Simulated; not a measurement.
Runs of the program on MgSe. Symmetry: P-6m2, No. 187, hexagonal system. The conventional cell has a = 4.490 Å, b = 4.490 Å, c = 2.759 Å, α = 90.00°, β = 90.00°, γ = 120.00°. Mg (site symmetry -6m2) has 2 Mg at 2.76 Å and 6 Se at 2.94 Å as nearest neighbours. Se (site symmetry -6m2) has 2 Se at 2.76 Å and 6 Mg at 2.94 Å as nearest neighbours. The cell was built by a generator and needn't be a form met in nature.

| task | level | cell | smearing | gap on the mesh (eV) | pressure (GPa) | relaxed volume (Å³/atom) |
| --- | --- | --- | --- | --- | --- | --- |
| relaxation of cell and atoms | BLYP+D4 | relaxed | fermi-dirac 0.05 eV | 0.84 | 0.0 | 21.14 |
| relaxation of cell and atoms | BLYP+D3(BJ) | relaxed | fermi-dirac 0.05 eV | 0.79 | 0.0 | (a) |
| single point | PBE | as given | gaussian 0.029 eV | none | 2.7 | - |
| single point | PBE | as given | gaussian 0.03 eV | none | 2.7 | - |

Alike in all rows: potentials or basis built-in PAW; no spin polarisation; k mesh 7 × 7 × 10; cutoff (eV) 420.

**Question.** Estimate the missing entries.

**Answer.** (a) 20.44.

Caveats: odd divisions of the mesh miss points on the zone boundary, where band edges often lie, so the gap on the mesh can be too wide (some runs); the plane-wave basis is chosen anew once the cell has moved, so the energies of steps on either side of that aren't comparable (some runs); the PAW data sets come from PBE, with cores solved anew for the run's functional, which leaves a small shift of forces and pressure (some runs); the volume moved by over 15 % (some runs).

A k mesh can miss the band edges, and the runs leave out spin-orbit coupling on Se.

A gap of «none» marks a metal or a gap under the smearing width.

Wall-clock times with 2 atoms in the input: PBE single point (2 runs), 1.8 to 2.7 s each; BLYP+D3(BJ) cell relaxation, 27 s; BLYP+D4 cell relaxation, 29 s. They ran on 2 threads of Arm Neoverse V2. Launch command: `dft run input.yaml --threads 2 --pin off --max-ram 5632MiB --backend cpu --events-out ev --progress --plain --runs-dir out`. This isn't a like-for-like benchmark. The hosts were shared, and the program was a development build.
